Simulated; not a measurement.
input.yaml

```yaml
crystal:
  lattice:
    - [2.6534332788, 0.0, 0.0]
    - [-1.3267166394, 2.2979406267, 0.0]
    - [0.0, 0.0, 4.9993945442]
  atoms:
    - { symbol: Si, position: [0.3333333333, 0.6666666667, 0.25] }
    - { symbol: Si, position: [0.6666666667, 0.3333333333, 0.75] }
hamiltonian:
  xc: blyp
  pseudopotentials:
    kind: paw
    paw:
      Si: "pseudopotentials/Si.paw"
basis:
  ecutwfc: 420
  fft_grid_basis: typed
kpoints:
  mp_grid: { grid: [15, 15, 7], shift: [0, 0, 0] }
magnetization:
  spin_polarized: false
scf:
  occupations: { method: fermi_dirac, width: 0.1 }
  lower_state_search: "off"
output:
  stress: true
```

Terminal output

```
Engine: dft, x86_64-unknown-linux-gnu
Pseudopotentials: kind: paw
Pseudopotential: Si, paw, valence charge 4, recommended cutoff 420 eV (normal) 
Functional definition: BLYP
  parameter beta = 0.0042
  parameter a = 0.04918
  parameter b = 0.132
  parameter c = 0.2533
  parameter d = 0.349
  exchange = b88_x(beta = beta)
  correlation = lyp_c(a = a, b = b, c = c, d = d)
Crystal: 2 atoms, lattice volume = 30.483 Å³
Basis set: ecut = 420 eV, 623 PW (Γ), exchange–correlation on 36×36×72 points (8 copies of the dense FFT grid, shifted against one another)
Bands: 8, of which v1, the nominal top of the filled ones, is band 4 counted from 1 (3 counted from 0)
Symmetry: 24 space group operations
Space group: P63/mmc (ITA 194), of the structure as read, at distance tolerance 3.1e-5 Å
k-points: 108 of 1575
Non-local potential: Si, projectors of the file, l = 0: 2, l = 1: 2, l = 2: 2
PAW form: soft (Blöchl's): semilocal exchange-correlation on the pseudo side does not see the compensation charge
PAW frozen core: Si, regenerated for the run's functional, and the local potential with it (the file was generated under x = pbe(κ = 0.804, μ = 0.2195149727645171), c = pbe(β = 0.06672455060314922))
PAW one-centre angular grid: Si, 110 points (default); XC on 64 Gauss nodes
Initial density: superposition of atomic densities (neutral atoms: chi_scale 0, normalization atom), corrected by the library's trained network
Initial wavefunctions: pseudopotential atomic-orbital guess
Functional: x = b88, c = lyp
SCF iter   1: F=—  HF=-1277.044399 eV  |F-HF|=—  |Δ(HF+E_count)|=         —  Δρ=8.12e-3  dr2=2.25e-2  ethr=1.77e-3  ⟨swp⟩=5.0  Hψ=6858  notcnv=0
SCF iter   2: F=—  HF=-1277.040291 eV  |F-HF|=—  |Δ(HF+E_count)|=   4.11e-3  Δρ=5.17e-3  dr2=9.32e-3  ethr=2.82e-4  ⟨swp⟩=1.0  Hψ=1728  notcnv=0
SCF iter   3: F=—  HF=-1277.037970 eV  |F-HF|=—  |Δ(HF+E_count)|=   2.32e-3  Δρ=2.77e-4  dr2=1.59e-5  ethr=1.16e-4  ⟨swp⟩=2.0  Hψ=1284  notcnv=0
SCF iter   4: F=—  HF=-1277.037985 eV  |F-HF|=—  |Δ(HF+E_count)|=   1.52e-5  Δρ=2.53e-5  dr2=1.15e-7  ethr=1.99e-7  ⟨swp⟩=2.0  Hψ=1282  notcnv=0
iter 5 did not close the SCF: its close was put off for the readings that it lacked (scf_convergence_deferred on its scf_iter line)
SCF iter   5: F=-1277.037985 eV  HF=-1277.037985 eV  |F-HF|=1.03e-9  |Δ(HF+E_count)|=   1.50e-7  Δρ=2.52e-6  dr2=1.47e-9  ethr=1.44e-9  ⟨swp⟩=2.0  Hψ=1303  notcnv=0
SCF iter   6: F=-1277.037985 eV  HF=-1277.037985 eV  |F-HF|=2.50e-12  |Δ(HF+E_count)|=   1.01e-9  Δρ=2.79e-7  dr2=2.64e-11  ethr=1.84e-11  ⟨swp⟩=1.1  Hψ=2576  notcnv=0
SCF 1 converged in 6 iterations: F = -1277.037985 eV  dr2 = 2.64e-11
SCF converged after 6 iterations
Free energy (F): -1277.037985 eV
Harris-Foulkes:  -1277.037985 eV  (|F-HF|=2.50e-12)
Internal energy: -1277.008122 eV  (E = F + TS)
E sigma→0 (E₀):  -1277.023054 eV
Entropy (-TS):   -0.029863 eV (-14.931 meV/atom)
Fermi energy:    10.387525 eV
--- Per-component energies (eV) ---
  E_band       = 39.349065
  E_kinetic    = 81.420378
  E_local      = -3.630436  (includes V_loc(G=0)·N_el)
  E_nonlocal   = 53.699341
  E_hartree    = 1.785348
  E_xc         = -108.836929
  E_vxc        = -91.271939  (∫ρ·V_xc dr)
  E_paw        = -1033.983472  (= ΣΔE_a)
  E_vpaw       = -4.438982  (= ΣTr[D̂ρ^β])
  E_aug_tail   = 0.000014  (compensation charges beyond the density's cutoff)
  E_ewald      = -267.491261
  E_core_change = 0.028896  (= ΣΔE_core)
  E_smearing   = -0.029863  (= −TS)
  E_closure    = 0.000000  (closes the sum)
  Σ components = -1277.037985   (vs F -1277.037985, Δ=0.00e0)
--- Stress (GPa, compression-positive) ---
        7.008300      -0.000000       0.000000
        0.000000       7.008300       0.000000
        0.000000       0.000000       2.365656
  P = ⅓ Tr σ = 5.4608 GPa (54.608 kbar)
```

The BLYP equation of state behind this (2 atoms in its input) took 0.97 s of wall time on 2 threads of Intel Xeon Platinum 8488C (Sapphire Rapids). The host was shared, so the time is rough. The program was a development build.
